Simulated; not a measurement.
The system is SnS.

```
Sn S
1.0
     3.66318    0.00000    0.00000
     0.00000    3.66318    0.00000
     0.00000    0.00000    3.66318
Sn S
1 1
Direct
  0.00000 0.00000 0.00000
  0.50000 0.50000 0.50000
```

The cell was built by a generator and needn't be a form met in nature.

Base run:

| Property | Result |
| --- | --- |
| Program | unnamed code |
| Functional | LDA |
| Potentials or basis | built-in PAW |
| Cutoff | 420 eV (not typed: the program's choice for these potentials) |
| k mesh | 5 × 5 × 5 |
| Occupations | fermi-dirac, width 0.05 eV |
| Spin | spin-orbit coupling, no magnetisation |

Its results: band gap on the k mesh none (metal or under the smearing width); pressure -9.0 GPa.

The run is repeated on the same cell with these changes: functional from LDA to PBE. What comes out?

Band gap on the k mesh none (metal or under the smearing width); pressure -4.7 GPa.

PBE binds less tightly than LDA, so the same cell stands under more pressure.

Caveats: the PAW data sets come from PBE, with cores solved anew for the run's functional, which leaves a small shift of forces and pressure (some runs).

Wall time of the runs with 2 atoms in the input: LDA band structure with spin-orbit coupling, 8.7 s; PBE band structure with spin-orbit coupling, 13 s. They ran on 2 threads of Arm Neoverse V1. Each time covers all that its run computed. The hosts were shared, so the times are rough. The program was a development build.
